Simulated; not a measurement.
# ThSb (zincblende): equation of state

Aim: the bulk modulus of ThSb (zincblende) from energies at several volumes around the relaxed one. The start comes from a prototype table, not from a measured structure.

Computed with an electronic-structure code (DFT PBEsol, scalar-relativistic, plane waves, PAW, unless a step's input says otherwise).

1 further run of the same task is left out (it didn't finish).

## (1) The system as given

It takes space group F-43m (No. 216, cubic). Conventional cell: a = 6.995 Å, b = 6.995 Å, c = 6.995 Å, α = 90.00°, β = 90.00°, γ = 90.00°. Around Th (site symmetry -43m) lie 4 Sb at 3.03 Å. Sb (site symmetry -43m) is surrounded by 4 Th at 3.03 Å.

As a file:

```
CELL_PARAMETERS angstrom
0.00000 3.49727 3.49727
3.49727 0.00000 3.49727
3.49727 3.49727 0.00000
ATOMIC_POSITIONS crystal
Th 0.00000 0.00000 0.00000
Sb 0.25000 0.25000 0.25000
```

An earlier run at PBEsol left this cell at 42.775 Å³/atom and 0.00 GPa (8×8×8 mesh).

Volume factors to run: 0.980, 1.020, 0.960, 1.040.

## (2) Scaling the volume by 0.980

input.yaml

```yaml
crystal:
  lattice:
    - [0.0, 3.4738022321, 3.4738022321]
    - [3.4738022321, 0.0, 3.4738022321]
    - [3.4738022321, 3.4738022321, 0.0]
  atoms:
    - { symbol: Th, position: [0.0, 0.0, 0.0] }
    - { symbol: Sb, position: [0.25, 0.25, 0.25] }
basis:
  ecutwfc: 420
  ecutrho_ratio: 4
kpoints:
  mp_grid: { grid: [8, 8, 8] }
hamiltonian:
  xc: pbesol
scf:
  occupations: { method: gaussian, width: 0.05 }
output:
  forces: true
  stress: true
  eigenvalues: true
```

Run with:

```sh
> dft run input.yaml --threads 4 --pin off --max-ram 4096MiB --backend cpu --events-out ev --progress --plain --runs-dir out
```

The program printed (excerpt; [...] marks lines left out):

```text
Warning: RAYON_NUM_THREADS=4 ignored (pool sized by the plan → 4); use --threads N
[...]
Pseudopotentials: kind: paw
Pseudopotential: Th, paw, valence charge 12, recommended cutoff 420 eV (normal), Th.paw
Pseudopotential: Sb, paw, valence charge 15, recommended cutoff 420 eV (normal), Sb.paw
Functional definition: PBEsol
[...]
Crystal: 2 atoms, lattice volume = 83.839 Å³
Basis set: ecut = 420 eV, 1639 PW (Γ), exchange–correlation on 72×72×72 points (8 copies of the dense FFT grid, shifted against one another)
Bands: 18, of which v1, the nominal top of the filled ones, is band 14 counted from 1 (13 counted from 0)
Symmetry: 24 space group operations
Space group: F-43m (ITA 216), of the structure as read, at distance tolerance 4.4e-5 Å
k-points: 29 of 512 (time reversal used)
[...]
SCF iter   1: F=—  HF=-19464.100079 eV  |F-HF|=—  |Δ(HF+E_count)|=         —  Δρ=4.31e-3  dr2=2.84e-2  ethr=1.77e-3  ⟨swp⟩=5.3  Hψ=2461  notcnv=0
[...]
SCF iter   7: F=-19464.093514 eV  HF=-19464.093514 eV  |F-HF|=3.54e-9  |Δ(HF+E_count)|=   4.73e-8  Δρ=6.49e-6  dr2=4.25e-8  ethr=3.70e-10  ⟨swp⟩=7.2  Hψ=2560  notcnv=0
[...]
SCF converged after 7 iterations
Free energy (F): -19464.093514 eV
[...]
E sigma→0 (E₀):  -19464.092390 eV
Entropy (-TS):   -0.002248 eV (-1.124 meV/atom)
Fermi energy:    8.901819 eV
[...]
--- Forces (eV/Å), atoms counted from 1 ---
  atom   1  Th     0.00000000     0.00000000    -0.00000000
  atom   2  Sb    -0.00000000     0.00000000    -0.00000000
[...]
--- Stress (GPa, compression-positive) ---
        1.073787      -0.000000      -0.000000
       -0.000000       1.073787       0.000000
       -0.000000       0.000000       1.073787
  P = ⅓ Tr σ = 1.0738 GPa (10.738 kbar)
--- Band table (eV; the first three rows and the last of 29) ---
  k-point 0: bands = ["-31.8191", "-19.6092", "-19.6092", "-19.6092", "-19.5706", "-19.5706", "-9.5947", "-9.5947", "-9.5947", "-0.9883", "6.0412", "6.0412", "6.0412", "8.6171", "9.8739", "9.8739", "9.8739", "9.8956"]
[...]
```

It took 2.6 s on 4 threads of Arm Neoverse N1, shared host; peak memory 0.43 GiB.

In short: volume 41.919 Å³/atom, pressure 1.07 GPa, no gap.

## (3) At 1.020 of the relaxed volume

Changes to input.yaml since step 2:

```diff
@@ -2,5 +2,5 @@
   lattice:
-    - [0.0, 3.4738022321, 3.4738022321]
-    - [3.4738022321, 0.0, 3.4738022321]
-    - [3.4738022321, 3.4738022321, 0.0]
+    - [0.0, 3.5204360146, 3.5204360146]
+    - [3.5204360146, 0.0, 3.5204360146]
+    - [3.5204360146, 3.5204360146, 0.0]
   atoms:
```

Run with:

```sh
> dft run input.yaml --threads 4 --pin off --max-ram 4096MiB --backend cpu --events-out ev --progress --plain --runs-dir out
```

The program printed (excerpt; [...] marks lines left out):

```text
Warning: RAYON_NUM_THREADS=4 ignored (pool sized by the plan → 4); use --threads N
[...]
Pseudopotentials: kind: paw
Pseudopotential: Th, paw, valence charge 12, recommended cutoff 420 eV (normal), Th.paw
Pseudopotential: Sb, paw, valence charge 15, recommended cutoff 420 eV (normal), Sb.paw
Functional definition: PBEsol
[...]
Crystal: 2 atoms, lattice volume = 87.261 Å³
Basis set: ecut = 420 eV, 1687 PW (Γ), exchange–correlation on 72×72×72 points (8 copies of the dense FFT grid, shifted against one another)
Bands: 18, of which v1, the nominal top of the filled ones, is band 14 counted from 1 (13 counted from 0)
Symmetry: 24 space group operations
Space group: F-43m (ITA 216), of the structure as read, at distance tolerance 4.4e-5 Å
k-points: 29 of 512 (time reversal used)
[...]
SCF iter   1: F=—  HF=-19464.102456 eV  |F-HF|=—  |Δ(HF+E_count)|=         —  Δρ=4.68e-3  dr2=3.58e-2  ethr=1.77e-3  ⟨swp⟩=5.2  Hψ=2430  notcnv=0
[...]
SCF iter   6: F=-19464.093891 eV  HF=-19464.093891 eV  |F-HF|=2.28e-8  |Δ(HF+E_count)|=   1.38e-7  Δρ=8.55e-6  dr2=7.52e-8  ethr=3.70e-10  ⟨swp⟩=8.8  Hψ=2816  notcnv=0
[...]
SCF converged after 6 iterations
Free energy (F): -19464.093891 eV
[...]
E sigma→0 (E₀):  -19464.092720 eV
Entropy (-TS):   -0.002342 eV (-1.171 meV/atom)
Fermi energy:    8.451769 eV
[...]
--- Forces (eV/Å), atoms counted from 1 ---
  atom   1  Th     0.00000000     0.00000000     0.00000000
  atom   2  Sb    -0.00000000     0.00000000     0.00000000
[...]
--- Stress (GPa, compression-positive) ---
       -0.967612       0.000000      -0.000000
        0.000000      -0.967612       0.000000
       -0.000000       0.000000      -0.967612
  P = ⅓ Tr σ = -0.9676 GPa (-9.676 kbar)
--- Band table (eV; the first three rows and the last of 29) ---
  k-point 0: bands = ["-32.3770", "-20.0348", "-20.0348", "-20.0348", "-20.0011", "-20.0011", "-10.1308", "-10.1308", "-10.1308", "-1.3321", "5.6672", "5.6672", "5.6672", "8.1518", "9.3484", "9.3484", "9.3484", "9.4076"]
[...]
```

Run time: 2.7 s. Hardware: 4 threads of Arm Neoverse N1, shared host; peak memory 0.43 GiB.

This gives: volume 43.630 Å³/atom, pressure -0.97 GPa, a metal on this mesh.

## (4) At 0.960 of the relaxed volume

Changes to input.yaml since step 3:

```diff
@@ -2,5 +2,5 @@
   lattice:
-    - [0.0, 3.5204360146, 3.5204360146]
-    - [3.5204360146, 0.0, 3.5204360146]
-    - [3.5204360146, 3.5204360146, 0.0]
+    - [0.0, 3.4500083194, 3.4500083194]
+    - [3.4500083194, 0.0, 3.4500083194]
+    - [3.4500083194, 3.4500083194, 0.0]
   atoms:
```

Run with:

```sh
> dft run input.yaml --threads 4 --pin off --max-ram 4096MiB --backend cpu --events-out ev --progress --plain --runs-dir out
```

The program printed (excerpt; [...] marks lines left out):

```text
Warning: RAYON_NUM_THREADS=4 ignored (pool sized by the plan → 4); use --threads N
[...]
Pseudopotentials: kind: paw
Pseudopotential: Th, paw, valence charge 12, recommended cutoff 420 eV (normal), Th.paw
Pseudopotential: Sb, paw, valence charge 15, recommended cutoff 420 eV (normal), Sb.paw
Functional definition: PBEsol
[...]
Crystal: 2 atoms, lattice volume = 82.128 Å³
Basis set: ecut = 420 eV, 1639 PW (Γ), exchange–correlation on 72×72×72 points (8 copies of the dense FFT grid, shifted against one another)
Bands: 18, of which v1, the nominal top of the filled ones, is band 14 counted from 1 (13 counted from 0)
Symmetry: 24 space group operations
Space group: F-43m (ITA 216), of the structure as read, at distance tolerance 4.3e-5 Å
k-points: 29 of 512 (time reversal used)
[...]
the search or the solves at the SCF's close seem to have found levels that the self-consistency loop had missed (the run counts 1). By its estimate they hold under 1e-12 electrons; where the run keeps them, the occupations were computed again with them
[...]
SCF converged after 7 iterations
Free energy (F): -19464.075796 eV
[...]
E sigma→0 (E₀):  -19464.074700 eV
Entropy (-TS):   -0.002193 eV (-1.096 meV/atom)
Fermi energy:    9.139787 eV
[...]
--- Forces (eV/Å), atoms counted from 1 ---
  atom   1  Th     0.00000000     0.00000000     0.00000000
  atom   2  Sb    -0.00000000     0.00000000     0.00000000
[...]
--- Stress (GPa, compression-positive) ---
        2.265487       0.000000      -0.000000
        0.000000       2.265487       0.000000
       -0.000000       0.000000       2.265487
  P = ⅓ Tr σ = 2.2655 GPa (22.655 kbar)
--- Band table (eV; the first three rows and the last of 29) ---
  k-point 0: bands = ["-31.5244", "-19.3859", "-19.3859", "-19.3859", "-19.3445", "-19.3445", "-9.3117", "-9.3117", "-9.3117", "-0.8056", "6.2399", "6.2399", "6.2399", "8.8622", "10.1509", "10.1509", "10.1509", "10.1538"]
[...]
```

Wall time 3.6 s (4 threads of Arm Neoverse N1, shared host); peak memory 0.43 GiB.

This gives: volume 41.064 Å³/atom, pressure 2.27 GPa, a metal on this mesh.

## (5) Volume × 1.040

Changes to input.yaml since step 4:

```diff
@@ -2,5 +2,5 @@
   lattice:
-    - [0.0, 3.4500083194, 3.4500083194]
-    - [3.4500083194, 0.0, 3.4500083194]
-    - [3.4500083194, 3.4500083194, 0.0]
+    - [0.0, 3.5432966293, 3.5432966293]
+    - [3.5432966293, 0.0, 3.5432966293]
+    - [3.5432966293, 3.5432966293, 0.0]
   atoms:
@@ -21 +21,5 @@
   eigenvalues: true
+  write_density: true
+  write_potential: true
+  elf: true
+  volumetric_format: npy
```

Run with:

```sh
> dft run input.yaml --threads 4 --pin off --max-ram 4096MiB --backend cpu --events-out ev --progress --plain --runs-dir out
```

The program printed (excerpt; [...] marks lines left out):

```text
Warning: RAYON_NUM_THREADS=4 ignored (pool sized by the plan → 4); use --threads N
[...]
Pseudopotentials: kind: paw
Pseudopotential: Th, paw, valence charge 12, recommended cutoff 420 eV (normal), Th.paw
Pseudopotential: Sb, paw, valence charge 15, recommended cutoff 420 eV (normal), Sb.paw
Functional definition: PBEsol
[...]
Crystal: 2 atoms, lattice volume = 88.972 Å³
Basis set: ecut = 420 eV, 1807 PW (Γ), exchange–correlation on 72×72×72 points (8 copies of the dense FFT grid, shifted against one another)
Bands: 18, of which v1, the nominal top of the filled ones, is band 14 counted from 1 (13 counted from 0)
Symmetry: 24 space group operations
Space group: F-43m (ITA 216), of the structure as read, at distance tolerance 4.5e-5 Å
k-points: 29 of 512 (time reversal used)
[...]
SCF iter   1: F=—  HF=-19464.087675 eV  |F-HF|=—  |Δ(HF+E_count)|=         —  Δρ=4.80e-3  dr2=3.83e-2  ethr=1.77e-3  ⟨swp⟩=5.2  Hψ=2421  notcnv=0
[...]
SCF iter   6: F=-19464.078812 eV  HF=-19464.078812 eV  |F-HF|=2.83e-8  |Δ(HF+E_count)|=   1.22e-7  Δρ=9.47e-6  dr2=9.26e-8  ethr=3.70e-10  ⟨swp⟩=10.1  Hψ=4226  notcnv=0
[...]
SCF converged after 6 iterations
Free energy (F): -19464.078812 eV
[...]
E sigma→0 (E₀):  -19464.077616 eV
Entropy (-TS):   -0.002392 eV (-1.196 meV/atom)
Fermi energy:    8.238974 eV
[...]
--- Forces (eV/Å), atoms counted from 1 ---
  atom   1  Th     0.00000000     0.00000000     0.00000000
  atom   2  Sb    -0.00000000     0.00000000     0.00000000
[...]
--- Stress (GPa, compression-positive) ---
       -1.839039       0.000000      -0.000000
       -0.000000      -1.839039       0.000000
       -0.000000       0.000000      -1.839039
  P = ⅓ Tr σ = -1.8390 GPa (-18.390 kbar)
--- Band table (eV; the first three rows and the last of 29) ---
  k-point 0: bands = ["-32.6413", "-20.2374", "-20.2374", "-20.2374", "-20.2059", "-20.2059", "-10.3851", "-10.3851", "-10.3851", "-1.4939", "5.4910", "5.4910", "5.4910", "7.9307", "9.0989", "9.0989", "9.0989", "9.1767"]
[...]
```

It took 3.8 s on 4 threads of Arm Neoverse N1, shared host; peak memory 0.45 GiB.

This gives: volume 44.486 Å³/atom, pressure -1.84 GPa, no gap.

Axes a, b and c in the maps are those of this run's conventional cell (a, b, c = 7.087, 7.087, 7.087 Å).

Density in a lattice plane of the grid's cell (edges 7.09 and 7.09 Å, at 0.000 of the third edge), which holds Th.

Ten even steps from ' ' (0.01 e/Å³) to '@' (1.57 e/Å³):
```
**##@@**::                              ::**@@##
@@@@**--..                              ..--**@@
==--::..                                  ..::--
                                                
                                                
                                                
                  ..::--==--::..                
                ..--**@@@@@@**--..              
                ::**@@##**##@@**::              
                ::##@@++--++@@##::              
                ::**@@##**##@@**::              
                ..--**@@@@@@**--..              
                  ..::--==--::..                
                                                
                                                
                                                
==--::..                                  ..::--
@@@@**--..                              ..--**@@
**##@@**::                              ::**@@##
--++@@##::                              ::##@@++
```
Columns run along the first of these edges and rows up along the second, over one cell in 24 and 20 even steps from the bottom left corner. Atoms in the plane (fractional): Th at (0.00, 0.00), Th at (0.50, 0.50).

ELF in the same plane.

Ten even steps from ' ' (0.02) to '@' (0.80):
```
..==@@@@==..                          ..==@@@@==
@@@@@@##::....::::..          ..::::....::##@@@@
%%##++--::--======--..      ..--======--::--++##
......::--++****++--..      ..--++****++--::....
    ..--++**##**++--..      ..--++**##**++--..  
    ..--++****++--::..........::--++****++--..  
    ..--======--::--++##%%##++--::--======--..  
      ..::::....::##@@@@@@@@@@##::....::::..    
              ..==@@@@==..==@@@@==..            
              ..++@@%%      %%@@++..            
              ..==@@@@==..==@@@@==..            
      ..::::....::##@@@@@@@@@@##::....::::..    
    ..--======--::--++##%%##++--::--======--..  
    ..--++****++--::..........::--++****++--..  
    ..--++**##**++--..      ..--++**##**++--..  
......::--++****++--..      ..--++****++--::....
%%##++--::--======--..      ..--======--::--++##
@@@@@@##::....::::..          ..::::....::##@@@@
..==@@@@==..                          ..==@@@@==
    %%@@++..                          ..++@@%%  
```
Columns run along the first of these edges and rows up along the second, over one cell in 24 and 20 even steps from the bottom left corner. Atoms in the plane (fractional): Th at (0.00, 0.00), Th at (0.50, 0.50).

Both are smooth fields of the valence electrons: close to the nuclei they are not physical.

Outside the cores ELF peaks at 0.66 beside Sb, off the lines to its neighbours, 1.4 Å from Sb.

ELF in the plane through atom 1 (Th) and two of its nearest Sb neighbours, 7.2 Å on a side, that atom in the middle and its first bond to the right.

Ten even steps from ' ' (0.00) to '@' (0.85):
```
@@##--::++##++----::--==**##**--..              ..
##%%**==**++--..    ..--++****==..              ..
++%%**==**++--        ::==****==..              ..
@@%%++--****==::    ::==++##**--..          ......
@@**----**##**======++**##**==..      ..::----====
==::..::++########****++==::..    ..::==****######
......::--++++++==--==++++==::..  ::++####******##
::::::----::::..::++%%%%@@@@%%++::--****++==----==
--====----::..::++%%@@++::++%%%%====**++--..    ::
========--::..::**@@##..  ..**%%++==**==::      ..
--====----....::++@@@@**--++@@%%====**++--..    ::
--------::........++%%@@@@@@@@++--==****++==----==
--::::......      ..::++****==::..--**######******
==--......            ............--==****++++====
**==..                ........::::------::::--++##
##==::              ....::::----==--::....::**@@@@
##++::              ....::--========::....==%%@@++
**++::              ....::--======--::....--##@@##
**--..      ....::::::::------------::......==##@@
```
Atoms in the plane (Å from the middle): Sb (-1.0, 2.9), Th (0.0, 0.0), Sb (3.1, 0.0).

## (6) Energy and pressure against volume

Energies have the smearing extrapolated to zero and count from the lowest point.

| volume (Å³/atom) | energy (meV/atom) | pressure (GPa) | gap (eV) |
| --- | --- | --- | --- |
| 41.064 | 11.65 | 2.27 | metal |
| 41.919 | 2.80 | 1.07 | metal |
| 42.775 | 0.00 | 0.00 | metal |
| 43.630 | 2.64 | -0.97 | metal |
| 44.486 | 10.19 | -1.84 | metal |

volume (Å³/atom), energy (meV/atom) and a bar:
```
    41.06       11.6 ##############################
    41.92        2.8 #######
    42.77        0.0 
    43.63        2.6 #######
    44.49       10.2 ##########################
```

## (7) Outcome

| quantity | value |
| --- | --- |
| V0 | 42.773 Å³/atom |
| B0 | 51 GPa |
| B0′ | 4.2 |
| scatter of the fit | 0.001 meV/atom |

What this shows: A third-order Birch–Murnaghan fit puts the minimum at 42.77 Å³/atom with a bulk modulus of 51 GPa. One per cent of compression takes about 0.51 GPa. These are values at 0 K without zero-point motion. Spin–orbit coupling is left out, though the cell holds Th; in elements this heavy it can shift levels and gaps by tenths of an eV.
